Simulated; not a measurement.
SbAs: levels along high-symmetry lines

```xyz
2
Lattice="0.0000 2.9238 2.9238 2.9238 0.0000 2.9238 2.9238 2.9238 0.0000" Properties=species:S:1:pos:R:3 pbc="T T T"
Sb    0.0000    0.0000    0.0000
As    2.9238    2.9238    2.9238
```

Atoms are numbered in the order listed.

The cell was built from the rocksalt type and relaxed in the same program, and has space group Fm-3m; it needn't be a known or the stable phase.

Spin–orbit coupling is left out, though it moves levels of the heavy atoms by tenths of an eV or more.

These are results of DFT, PBE, all-electron LAPW, scalar-relativistic, not measurements.

Numerical set-up: a Γ-centred 11×11×11 k mesh, Fermi–Dirac smearing of 0.05 eV, basis error target 1 meV/atom, no spin polarisation.

Points in fractions of the reciprocal vectors of this cell: Γ (0, 0, 0), X (0.5, 0, 0.5), U (0.625, 0.25, 0.625), K (0.375, 0.375, 0.75), L (0.5, 0.5, 0.5), W (0.5, 0.25, 0.75). The path joins them by straight lines in the order Γ–X–U–K–Γ–L–W–X; legs that retrace an earlier one aren't tabulated. Energies are in eV from the Fermi level.

Q: Metal or insulator at this level of theory?

A: No gap opens: metallic or semimetallic.

Q: Tabulate bands 20 to 26, counted from the lowest band of the run, along the path.

A: 
```
k (1/Å)  point  band 20  band 21  band 22  band 23  band 24  band 25  band 26
   0.00      Γ    -5.00    -1.75    -1.75    -1.75     3.67     3.67     3.67
   0.27           -5.86    -2.17    -2.17    -0.35     1.26     3.84     3.84
   0.54           -6.99    -2.96    -2.96    -2.11     2.47     3.36     4.43
   0.81           -7.67    -4.81    -3.59    -3.59     2.63     5.21     5.21
   1.07      X    -7.81    -6.08    -3.81    -3.81     2.39     5.63     5.63
   1.17           -7.93    -6.05    -3.78    -3.73     2.52     5.41     5.49
   1.26           -8.23    -5.96    -3.66    -3.51     2.91     4.86     5.13
   1.36           -8.64    -5.81    -3.48    -3.20     3.49     4.17     4.66
   1.45      U    -9.06    -5.61    -3.22    -2.84     3.43     3.79     4.61
   1.62           -9.23    -5.34    -3.99    -1.55     1.90     4.50     5.34
   1.78           -9.30    -4.82    -4.74    -0.07     0.32     5.21     5.51
   1.95           -9.23    -5.34    -3.99    -1.55     1.90     4.50     5.34
   2.11      K    -9.06    -5.61    -3.22    -2.84     3.43     3.79     4.61
   2.40           -9.11    -4.69    -2.03    -1.52     1.34     2.11     5.36
   2.68           -7.76    -3.44    -0.70     0.18     0.20     0.52     4.36
   2.97           -6.06    -2.26    -1.42    -0.90     2.11     2.28     3.83
   3.25      Γ    -5.00    -1.75    -1.75    -1.75     3.67     3.67     3.67
   3.48           -5.79    -1.72    -1.72    -1.31     2.88     2.88     3.04
   3.72           -7.35    -1.58    -1.58    -0.74     1.56     1.56     1.97
   3.95           -8.96    -1.28    -1.28    -0.38     0.41     0.41     1.07
   4.18      L   -10.01    -0.95    -0.95    -0.22    -0.22    -0.18     0.65
   4.37           -9.91    -2.39    -2.09    -0.37    -0.13     1.46     2.17
   4.56           -9.64    -3.82    -3.61    -0.24     0.08     3.52     4.16
   4.75           -9.30    -4.82    -4.74    -0.07     0.32     5.21     5.51
   4.94      W    -9.12    -5.18    -5.18     0.01     0.44     5.51     5.51
   5.08           -8.93    -5.56    -4.74    -1.26     1.83     4.38     6.22
   5.21           -8.49    -5.84    -4.30    -2.52     3.36     3.46     5.89
   5.35           -8.03    -6.02    -3.95    -3.45     2.65     4.93     5.69
   5.48      X    -7.81    -6.08    -3.81    -3.81     2.39     5.63     5.63
```

The run behind this (2 atoms in its input) took 19 s (wall time) on one thread (processor not recorded). The program was a development build.
